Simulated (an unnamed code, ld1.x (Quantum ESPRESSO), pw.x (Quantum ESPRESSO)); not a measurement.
**Equation-of-state test of one ultrasoft potential (gallium (Ga))**

ld1.x (Quantum ESPRESSO) 7.5 input, shortened:

```
&input
   title='Ga', zed=31., rel=1, dft='PBE', iswitch=3,
   config='[Ar] 3d10 4s2 4p1 4d-2'
 /
 &inputp
   pseudotype=3, tm=.true., lloc=-1, rcloc=1.55,
   nlcc=.true., new_core_ps=.true.,
   which_augfun='PSQ', rmatch_augfun_nc=.true.
 /
6
4S  1  0   2.00   0.00  1.75  2.00  0.0
4S  1  0   0.00   4.00  1.75  2.00  0.0
4P  2  1   1.00   0.00  2.00  2.35  0.0
4P  2  1   0.00   0.30  2.00  2.35  0.0
4D  3  2  -2.00  -0.05  1.65  2.30  0.0
4D  3  2  -2.00   2.75  1.65  2.30  0.0
 &test
   configts(1)='4s2 4p1'
 /
```

Atomic tests: cutoffs needed: 6 Ry and 10 Ry (the cutoffs (Ry, on a coarse ladder) from which the occupation-weighted sum of valence levels, in a spherical-Bessel basis at the reference potential, stays within 10 and 1 mRy of its value at 400 Ry); ghost test: ghost state, extra bound levels that the all-electron valence spectrum of the same l lacks: d at -3.8 eV; a true bound ghost makes a file unfit for plane-wave use (spherical-Bessel basis up to 400 Ry, 20 bohr box); configuration tests: test run stopped at test 2 of 7 (negative rho).

Crystal test: bcc Ga in pw.x 7.5, no spin, 14³ k-points, Fermi–Dirac smearing 0.01 Ry, cutoffs 40/320 Ry. The lattice is a test structure that the element need not adopt, and mesh and smearing are coarse.

pw.x input:

```
&control
  calculation='scf', prefix='x', pseudo_dir='./', outdir='./tmp', tstress=.true., disk_io='none'
/
&system
  ibrav=0, nat=1, ntyp=1, ecutwfc=40, ecutrho=320, nbnd=8,
  occupations='smearing', smearing='fd', degauss=0.01
/
&electrons
  conv_thr=1e-09, mixing_beta=0.4, electron_maxstep=70
/
ATOMIC_SPECIES
Ga 1.0 Ga.UPF
CELL_PARAMETERS angstrom
  -1.69337095 1.69337095 1.69337095
  1.69337095 -1.69337095 1.69337095
  1.69337095 1.69337095 -1.69337095
ATOMIC_POSITIONS crystal
Ga 0.0000 0.0000 0.0000
K_POINTS automatic
14 14 14 0 0 0
```

```bash
pw.x < Ga.scf.in > Ga.scf.out
```

Task: How does the run end?

Result: It converges; the pressure is -3.06 GPa against -0.57 GPa from all-electron LAPW. This is a poor potential for the solid. Note: ghost state, extra bound levels that the all-electron valence spectrum of the same l lacks: d at -3.8 eV. A true bound ghost makes a file unfit for plane-wave use. Atomic configuration tests: test run stopped at test 2 of 7 (negative rho). The log shows:

```
     charge density cutoff     =     320.0000  Ry
     scf convergence threshold =      1.0E-09
     Exchange-correlation= PBE
     number of k points=   104  Fermi-Dirac smearing, width (Ry)=  0.0100
     iteration #  1     ecut=    40.00 Ry     beta= 0.40
     total energy              =     -15.06568546 Ry
     estimated scf accuracy    <       0.00242679 Ry
     iteration #  2     ecut=    40.00 Ry     beta= 0.40
     total energy              =     -15.06558997 Ry
     estimated scf accuracy    <       0.00066967 Ry
     iteration #  3     ecut=    40.00 Ry     beta= 0.40
     total energy              =     -15.06577137 Ry
     estimated scf accuracy    <       0.00003644 Ry
     iteration #  4     ecut=    40.00 Ry     beta= 0.40
     total energy              =     -15.06560337 Ry
     estimated scf accuracy    <       0.00030154 Ry
     iteration #  5     ecut=    40.00 Ry     beta= 0.40
     total energy              =     -15.06568305 Ry
     estimated scf accuracy    <       0.00000225 Ry
     iteration #  6     ecut=    40.00 Ry     beta= 0.40
     total energy              =     -15.06568354 Ry
     estimated scf accuracy    <       0.00000002 Ry
     iteration #  7     ecut=    40.00 Ry     beta= 0.40
     total energy              =     -15.06568337 Ry
     estimated scf accuracy    <       0.00000048 Ry
     iteration #  8     ecut=    40.00 Ry     beta= 0.40
     the Fermi energy is     5.4700 ev
!    total energy              =     -15.06568346 Ry
     estimated scf accuracy    <          7.4E-10 Ry
     smearing contrib. (-TS)   =      -0.00275985 Ry
     The total energy is F=E-TS. E is the sum of the following terms:
     one-electron contribution =       2.62311466 Ry
     hartree contribution      =       0.02046621 Ry
     xc contribution           =     -12.58884416 Ry
     ewald contribution        =      -5.11766033 Ry
     convergence has been achieved in   8 iterations
          total   stress  (Ry/bohr**3)                   (kbar)     P=      -30.62
     Message from routine punch:
     Nothing written, as per user request (disk_io='none')
```

One of the runs behind this took 0.97 s on one thread of Arm Neoverse V1. The machine was shared with other jobs.
